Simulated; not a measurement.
Here is an unrelaxed guess for GdCl3.

Space group I4/mmm (No. 139). a = 5.196 Å, b = 5.196 Å, c = 10.374 Å, α = 90.00°, β = 90.00°, γ = 90.00°
| atom | site | symmetry | x | y | z |
| --- | --- | --- | --- | --- | --- |
| Gd | 2a | 4/mmm | 0.0000 | 0.0000 | 0.0000 |
| Cl | 4d | -4m2 | 0.0000 | 0.5000 | 0.2500 |
| Cl | 2b | 4/mmm | 0.5000 | 0.5000 | 0.0000 |

Level of theory: DFT PBE, scalar-relativistic, plane waves, PAW. Plane waves to 420 eV, a k mesh through Γ of 6×6×6 on the computed 4-atom cell and Gaussian smearing (0.10 eV); collinear spin from starting moments 7.0 0.0 0.0 0.0 μB.

The zero of energy is the elements' standard structures at the same level (Cl₂ as a molecule); no fitted shifts are applied.

Task: Estimate its pressure, forces and energy as it stands.

Result: The pressure is -9.1 GPa (the mean over three directions, positive in compression), the largest force is 0.00 eV/Å (symmetry fixes the atoms), and the energy is −1.14 eV/atom against the elements. The shortest distance is 3.67 Å.

Task: How much does it gain on relaxing, and where does it end?

Result: Relaxing gains about 0.68 eV/atom in 12 ionic steps and ends at −1.818 eV/atom on the finer mesh. The symmetry stays I4/mmm (No. 139). The volume per atom shrinks by 39.5 %, from 35.0 to 21.2 Å³. The shortest distance goes from 3.67 Å (Gd–Cl and Cl–Cl) to 3.06 Å (Gd–Cl and Cl–Cl). The ratio c/a of the conventional cell changes by a factor of 0.90. Conventional cell: a = 4.559 Å, c = 8.152 Å. Around Gd lie 12 Cl at 3.06–3.22 Å; Cl on a site of symmetry -4m2 is surrounded by 4 Gd at 3.06 Å and 8 Cl at 3.06–3.22 Å; Cl on a site of symmetry 4/mmm is surrounded by 8 Cl at 3.06 Å and 4 Gd at 3.22 Å.

The last run used collinear spin, an 8×8×8 mesh for its 4-atom cell and Gaussian smearing of 0.02 eV. The 4f shell of Gd is treated without a Hubbard U, which places its levels poorly. Another magnetic order may lie lower. The relaxation can't lower the symmetry of the start. A structure relaxed within its symmetry needn't be a true minimum.

Wall times with 4 atoms in the input, where recorded: PBE single point, 70 s; PBE cell relaxation (2 runs), 3.3 to 4 min each. They ran on one thread of Arm Neoverse N1. Launch command: `dft run input.yaml --threads 1 --pin off --max-ram 2560MiB --backend cpu --events-out ev --progress --plain --runs-dir out`. The times give a sense of scale, and aren't a controlled comparison. The hosts were shared, so the times are rough. The program was a development build.
